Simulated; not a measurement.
The elements of this relaxed trial crystal are hidden behind letters.

```
lattice vectors (Å)
   1.5419    0.8902    4.8275
  -1.5419    0.8902    4.8275
   0.0000   -1.7804    4.8275
fractional positions
X 0.7453 0.7453 0.7453
X 0.2547 0.2547 0.2547
Z 0.0000 0.0000 0.0000
```

Theory: DFT PBE, scalar-relativistic, plane waves, PAW. The final run on the 3-atom cell used 420 eV, a Γ-centred 12×12×12 mesh, 0.10 eV smearing and no spin polarisation.

```
Space group                                 : R-3m (No. 166)
Conventional cell                           : a = 3.084 Å, c = 14.483 Å
Volume per atom                             : 13.25 Å³
Density                                     : 4.50 g/cm³
Formation energy                            : −0.65 eV/atom
Gap on the 12×12×12 mesh of the 3-atom cell : 0 eV (a metal)
```

Energies are uncorrected and count from the elements' standard states at the same level.

Problem. X is a d-block element of period 4 and Z is a p-block element of period 2. Which elements are they?

Solution. X = Ti, Z = C, so the formula is Ti2C, here in the anti-cadmium chloride type. Density times volume gives a mean mass of 4.50 × 13.25/1.6605 = 35.9 u per atom, and this set has 35.9 u. Among the elements that the hints allow, noble gases aside, only these give it. Ti has 3 C at 2.11 Å, 3 Ti at 2.89 Å and 9 Ti at 3.08–3.11 Å; C has 6 Ti at 2.11 Å.

A structure relaxed within its symmetry needn't be a true minimum.

Wall time of the runs with 3 atoms in the input, where recorded: PBE single point, 13 s; PBE cell relaxation (2 runs), 18 to 75 s each. They ran on one thread of AMD EPYC (Zen 3). Launch command: `dft run input.yaml --threads 1 --pin off --max-ram 2560MiB --backend cpu --events-out ev --progress --plain --runs-dir out`. The times give a sense of scale, and aren't a controlled comparison. The hosts were shared, so the times are rough. The program was a development build.
